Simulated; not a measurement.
BiRh (zincblende structure)

Computed with an electronic-structure code (plane waves, PAW, 500 eV cutoff): r²SCAN, scalar-relativistic, no spin polarisation, 10×10×10 k-mesh, Gaussian smearing of 0.05 eV; PAW files: the program's generated set soft_2.

```
Rh Bi
1.0
     0.00000    3.02279    3.02279
     3.02279    0.00000    3.02279
     3.02279    3.02279    0.00000
Rh Bi
1 1
Direct
  0.00000 0.00000 0.00000
  0.25000 0.25000 0.25000
```

The start was a prototype's sites filled with these elements. The Crystallography Open Database lists the compound in space group P63/mmc, so this is a trial structure.

The run above is the reference. The same cell was run again with other input settings; several of them aren't fit for production, so the rows show the settings' effect and aren't properties of the material.

| keys changed | outcome | ΔE (meV/atom) | P (GPa) | gap on the mesh (eV) | cell moment (μB) | largest force component (eV/Å) | SCF iterations | rough core-seconds | new warnings |
| --- | --- | --- | --- | --- | --- | --- | --- | --- | --- |
| none (reference) | converged | 0.0 | 0.0 | metal | – | 0.000 | – | – | – |
| scf.lower_state_search: "standard" | converged | 0.0 | 0.0 | metal | – | 0.000 | 6 | 12 | – |
| scf.initial_density.chi_scale: 0.3 | converged | 0.0 | 0.0 | metal | – | 0.000 | 8 | 20 | – |

These changes also left energy (to 0.1 meV/atom), pressure, gap, moment and forces as in the reference: scf.initial_density.chi_scale: 0.1.

ΔE is the energy with the smearing extrapolated to zero. It is left out where the change alters the Hamiltonian or the spin treatment. The varied runs start from atomic densities (corrected by the program's trained start where that serves), with the default search for lower states unless a row changes it.

(1) What happens with these changes: scf.mixing.algorithm: "anderson"; scf.mixing.beta: 0.1; accuracy: "low"; hamiltonian.hubbard: {"sites": [{"species": "Rh", "l": "d", "u_eff": 4.0}], "double_counting": "fll"}?

(2) What happens with these changes: hamiltonian.dispersion: "d3bj"; hamiltonian.hubbard: {"sites": [{"species": "Rh", "l": "d", "u_eff": 2.0}], "double_counting": "amf"}; scf.convergence.dr2_threshold: 1e-09?

Answers:

(1) outcome converged, P (GPa) -1.1, gap on the mesh (eV) metal, largest force component (eV/Å) 0.000, SCF iterations 19, rough core-seconds 24, new warnings filled band counts differ across k points.

(2) outcome converged, P (GPa) -1.0, gap on the mesh (eV) metal, largest force component (eV/Å) 0.000, SCF iterations 11, rough core-seconds 19, new warnings dispersion damping borrowed; filled band counts differ across k points; stress scf threshold loose.

Changing scf.initial_density.chi_scale only steers the path to self-consistency, so the energy stays within 0.5 meV/atom.

The pair part of a dispersion correction pulls inward (a three-body part mostly pushes out), and in metals and ionic crystals with large ions it often overbinds.

4 further runs (cut off, refused for memory, with changed atoms or starts, or in doubt) are left out.

Of the reference: These numbers lack spin–orbit coupling.

Hardware used for the timed runs behind this: 2 threads of Arm Neoverse V1. The hosts were shared with other jobs. The program was a development build.
